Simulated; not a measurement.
Theory: DFT PBE, scalar-relativistic, plane waves, PAW. Settings: cutoff 420 eV, Γ-centred meshes spaced at most about 0.3 Å⁻¹, and about 0.25 Å⁻¹ or finer for metals (2π included), Gaussian smearing. Spin is collinear in cells that carry moments; the others ran without spin or lost their moments.

These are static total energies at zero pressure.

Two relaxed structures of Al₄NF:

1. (parallel moments up to 1.6 μB)

```cif
data_structure
_symmetry_space_group_name_H-M 'P4/mmm'
_symmetry_Int_Tables_number 123
_cell_length_a 3.9766
_cell_length_b 3.9766
_cell_length_c 8.0947
_cell_angle_alpha 90.000
_cell_angle_beta 90.000
_cell_angle_gamma 90.000
_cell_volume 128.01
loop_
_atom_site_label
_atom_site_type_symbol
_atom_site_symmetry_multiplicity
_atom_site_Wyckoff_symbol
_atom_site_fract_x
_atom_site_fract_y
_atom_site_fract_z
_atom_site_occupancy
Al1 Al 2 f 0.50000 0.00000 0.00000 1
Al2 Al 2 g 0.00000 0.00000 0.34342 1
N1 N 1 d 0.50000 0.50000 0.50000 1
F1 F 1 a 0.00000 0.00000 0.00000 1
```

2. (no moments)

```cif
data_structure
_symmetry_space_group_name_H-M 'P4/mmm'
_symmetry_Int_Tables_number 123
_cell_length_a 3.6916
_cell_length_b 3.6916
_cell_length_c 7.8936
_cell_angle_alpha 90.000
_cell_angle_beta 90.000
_cell_angle_gamma 90.000
_cell_volume 107.57
loop_
_atom_site_label
_atom_site_type_symbol
_atom_site_symmetry_multiplicity
_atom_site_Wyckoff_symbol
_atom_site_fract_x
_atom_site_fract_y
_atom_site_fract_z
_atom_site_occupancy
Al1 Al 2 f 0.50000 0.00000 0.00000 1
Al2 Al 2 g 0.00000 0.00000 0.33292 1
N1 N 1 a 0.00000 0.00000 0.00000 1
F1 F 1 d 0.50000 0.50000 0.50000 1
```

Question: Which arrangement of the elements on these sites is preferred, and by what margin?

Answer: Cell 2 is lower, by 0.96 eV/atom. The two share one framework of sites and differ in which element sits where. Cell 1 has space group P4/mmm (No. 123), 21.3 Å³/atom and no gap on its mesh; cell 2 has space group P4/mmm (No. 123), 17.9 Å³/atom and no gap. Counting F or N atoms around Al (for each partner element, those within 1.25 times its shortest distance or 1.15 times the sum of covalent radii, where it is the nearest in units of that sum or under 1.3; the shortest distance is added where it exceeds 1.18 times the sum of covalent radii; a slash parts the counts of unlike sites), cell 1 has Al 1 from 2.8 Å/2 and cell 2 has Al 1 from 2.6 Å/2. Their magnetic states differ too. The denser one is the lower, and pressure would at first widen the difference. Even the lower one lies +0.05 eV/atom against the reference forms of the elements (uncorrected), a margin that errors in the energy of the gaseous reference can exceed. Both come from invented guesses. The lowest form computed isn't among them: it has space group P-43m (No. 215), 15.1 Å³/atom and lies 0.45 eV/atom below the best shown.

No dispersion correction is applied, so the spacing and binding between layers, chains or molecules are poorly described (P4/mmm at 21.3 Å³/atom), and this can change margins and order among such cells. The magnetic state reached may not be the lowest.
